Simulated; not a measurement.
Computed with an electronic-structure code, DFT PBE, scalar-relativistic, plane waves, PAW. All cells share a 420 eV cutoff and Γ-centred k meshes spaced at most about 0.3 Å⁻¹ (about 0.25 or finer for metals, 2π included). Collinear spin in cells that started with moments and kept them past the coarse steps, no spin elsewhere.

Temperature and zero-point effects are left out.

Compare these two cells of Ge3MoRu, each relaxed at this level.

A. (no spin) Space group P-6m2 (No. 187), hexagonal, a = 4.020 Å, c = 8.033 Å. Ge on a site of symmetry 3m has 1 Mo at 2.57 Å and 4 Ge at 2.73–2.89 Å; Ge on a site of symmetry -6m2 is surrounded by 6 Ge at 2.73 Å; Mo has 3 Ru at 2.32 Å and 2 Ge at 2.57 Å; Ru has 3 Mo at 2.32 Å.

B. (site moments Mo 0.2; Ru 2.4 μB) Space group Pm-3m (No. 221), cubic, a = 4.830 Å. Ge is surrounded by 2 Mo at 2.42 Å, 4 Ru at 3.42 Å and 8 Ge at 3.42 Å; Mo has 6 Ge at 2.42 Å; around Ru lie 12 Ge at 3.42 Å.

Question: Which form is favoured at zero pressure, and by what margin per atom?

Answer: A is lower, by 262 meV/atom. A has space group P-6m2 (No. 187), 22.5 Å³/atom and no gap on its mesh; B has the antiperovskite type, space group Pm-3m (No. 221), 22.5 Å³/atom and no gap. Counting Ge atoms around Mo and Ru (those within 1.25 times the shortest such distance or 1.15 times the sum of covalent radii; the shortest distance is added where it is long for a bond), A has Mo 2, Ru 6 from 3.5 Å and B has Mo 6, Ru 12 from 3.4 Å. Their magnetic states differ too. Even the lower one lies +0.83 eV/atom against the reference forms of the elements (uncorrected), so neither is stable at this level. Both come from invented guesses. A third cell relaxed alike, in P4mm, lies 245 meV/atom below the lower of the two.

The magnetic state reached may not be the lowest. Cells relaxed within their symmetry can be saddle points. Some structure types and database cells were kept out of the candidates from the start, so a known form may be missing.

Timing: 3 of the runs behind this (PBE cell relaxation; inputs of 5 atoms) took 96 s to 2.6 min of wall time each, on one thread of Arm Neoverse V2. Launch command: `dft run input.yaml --threads 1 --pin off --max-ram 2560MiB --backend cpu --events-out ev --progress --plain --runs-dir out`. The hosts were shared, and the program was a development build.
